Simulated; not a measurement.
## Relaxing SrZn2N2

Computed with DFT PBE, scalar-relativistic, plane waves, PAW. Cutoff 420 eV, Γ-centred k mesh, Gaussian smearing, no spin polarisation in the final step.

A relaxed cell is given with its space group left out.

```xyz
5
Lattice="-2.0106 2.0106 4.3301 2.0106 -2.0106 4.3301 2.0106 2.0106 -4.3301" Properties=species:S:1:pos:R:3 pbc="T T T"
Sr    0.0000    0.0000    0.0000
Zn    0.0000    0.0000    2.8859
Zn    0.0000    0.0000    5.7743
N     0.0000    2.0106    2.1650
N     2.0106    0.0000    2.1650
```

Energies over the elements count from the elements' standard structures at the same level (N₂ as a molecule), with no empirical corrections.

(1) What space group does it have?

(2) What is its formation energy per atom?

(3) Is it a metal?

Answers

(1) I4/mmm (No. 139). Conventional cell: a = 4.021 Å, c = 8.660 Å. Around Sr lie 2 Zn at 2.89 Å, 8 N at 2.95 Å and 8 Zn at 3.19 Å; Zn has 4 N at 2.14 Å; around N lie 4 Zn at 2.14 Å.

(2) 0.13 eV/atom.

(3) Yes, bands cross the Fermi level on the 14×14×14 mesh.

The final run used a 14×14×14 mesh on its 5-atom cell and 0.10 eV smearing. The k mesh leaves about 4 meV/atom of noise in metals. The cell came from a trial start, so SrZn2N2 may not exist in this structure.

Cost: 3 runs of about 4.7 core-minutes in all, on Arm Neoverse V2 (shared hosts).